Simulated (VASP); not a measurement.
The system is TaO2.

```
Ta O
1.0
     1.52804    0.88222    4.61985
    -1.52804    0.88222    4.61985
     0.00000   -1.76443    4.61985
Ta O
1 2
Direct
  0.00000 0.00000 0.00000
  0.25200 0.25200 0.25200
  0.74800 0.74800 0.74800
```

The cell was built by a generator and needn't be a form met in nature.

Base run:

```yaml
Program: VASP 6.6.1
Functional: PBE
Potentials_or_basis: VASP PAW PBE potentials, release 64 (Ta_pv, O)
Cutoff: 520 eV
k_mesh: 7 × 7 × 7
Occupations: gaussian, width 0.05 eV
Spin: collinear spin, ferromagnetic start
Starting_moments: "[0.5, 0.0, 0.0] μB"
Fixed_moment: 0 μB
Hubbard_terms: Ta d U = 2 eV
```

Its results: pressure 2.3 GPa; net moment 0.00 μB per cell; largest force 0.250 eV/Å.

Q: The run is repeated on the same cell with these changes: fixed moment from 0 μB to none. What comes out?

A: Pressure 2.8 GPa; net moment 0.52 μB per cell; site moments Ta +0.36; O +0.02 μB; largest force 0.397 eV/Å.

Caveats: the total moment is fixed, so each spin has its own Fermi level (some runs).

Cost: of two timed runs behind this (PBE+U single point; inputs of 3 atoms), the shorter needed 85 s of wall time and the longer 3.6 min, on one MPI rank of Intel Xeon 6975P-C (Granite Rapids). Launch command: `mpirun -np 1 vasp_std > vasp.out`. The hosts were shared with other jobs, which can slow a run.
